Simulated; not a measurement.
Input and output of a relaxation of cell and atoms on zincblende PbO (a PAW code, r2SCAN+rVV10). The starting cell comes from a relaxation with PBEsol.

The input:
```yaml
crystal:
  lattice:
    - [0.0, 2.7861384147, 2.7861384147]
    - [2.7861384147, 0.0, 2.7861384147]
    - [2.7861384147, 2.7861384147, 0.0]
  atoms:
    - { symbol: Pb, position: [0.0, 0.0, 0.0] }
    - { symbol: O, position: [0.25, 0.25, 0.25] }
kpoints:
  mp_grid: { grid: [8, 8, 8] }
hamiltonian:
  xc: r2scan
  dispersion: rvv10
scf:
  occupations: { method: fermi_dirac, width: 0.03 }
relax:
  f_tol: 0.01
  cell: {}
  max_steps: 120
```

Command: `dft run input.yaml --threads 2 --pin off --max-ram 2211MiB --backend cpu --events-out ev --progress --plain --runs-dir out`. It took 11 s on 2 threads of Arm Neoverse V2, with other jobs on the host; peak host memory 0.54 GiB.

Q: Predict the output.

A: The log, with set-up remarks and timings taken out:
```
Pseudopotential: Pb, paw, valence charge 14, recommended cutoff 500 eV (meta_gga)
Pseudopotential: O, paw, valence charge 6, recommended cutoff 500 eV (meta_gga)
Functional definition: r2SCAN+rVV10
Crystal: 2 atoms, lattice volume = 43.255 Å³
Basis set: ecut = 500 eV, 1067 PW (Γ)
Bands: 14, of which v1, the nominal top of the filled ones, is band 10 counted from 1 (9 counted from 0)
Symmetry: 24 space group operations
Space group: F-43m (ITA 216)
k-points: 29 of 512 (time reversal used)
rVV10 density: all electrons in the spheres
preconditioner: auto → none  [insulator: Δε(μ)=0.521 eV  σ=0.030 eV  ℏωp=25.2 eV]
relax step 1: F+E_penalty+E_count = -12485.13393411 eV  P = -0.097 GPa  Ω = 43.255 Å³
relax step 2: F+E_penalty+E_count = -12485.13396324 eV  P = +0.055 GPa  Ω = 43.166 Å³
relax step 3: F+E_penalty+E_count = -12485.13396247 eV  P = -0.000 GPa  Ω = 43.198 Å³
relax step 4: F+E_penalty+E_count = -12485.13395531 eV  P = -0.000 GPa  Ω = 43.198 Å³  (SCF on a basis re-selected at this cell)
Free energy (F): -12485.133955 eV
Fermi energy:    8.064160 eV
--- Per-component energies (eV) ---
  E_band       = -82.255865
  E_kinetic    = 461.852278
  E_local      = -1522.328797
  E_nonlocal   = 398.317704
  E_hartree    = 594.255768
  E_xc         = -278.460711
  E_vxc        = -250.956218
  E_paw        = -10590.575903
  E_vpaw       = -375.211490
  E_vtau       = 17.558389
  E_ewald      = -1549.128587
  E_core_change = 0.933562
  E_smearing   = -0.000002
--- Stress (GPa, compression-positive) ---
       -0.000035       0.000000       0.000000
        0.000000      -0.000035       0.000000
        0.000000       0.000000      -0.000035
  P = ⅓ Tr σ =  0.0000 GPa ( 0.000 kbar)
--- Relaxed structure (3 steps of the walk, 3 accepted, 1 SCFs on fresh bases) ---
  F+E_penalty+E_count = -12485.13395531 eV
  cell:  # Å, volume = 43.1979 Å³
    - [0.000000, 2.784909, 2.784909]
    - [2.784909, 0.000000, 2.784909]
    - [2.784909, 2.784909, 0.000000]
  atoms:
    - { symbol: Pb, position: [0.000000, 0.000000, 0.000000] }
    - { symbol: O, position: [0.250000, 0.250000, 0.250000] }
```
Only the leading digits can be foreseen; the rest is this run's record.

The walk took 3 steps, besides SCFs solved again on a fresh basis, and changed the volume by -0.1 %. The last SCF, on a fresh basis, lies 0.0 meV an atom below the first. At the end: space group F-43m (No. 216), cubic; a = 5.570 Å in the conventional setting, 21.60 Å³ an atom. Around Pb lie 4 O at 2.41 Å; around O lie 4 Pb at 2.41 Å.

No spin polarisation and no zero-point or thermal motion; the cell was built from a prototype and may be hypothetical.
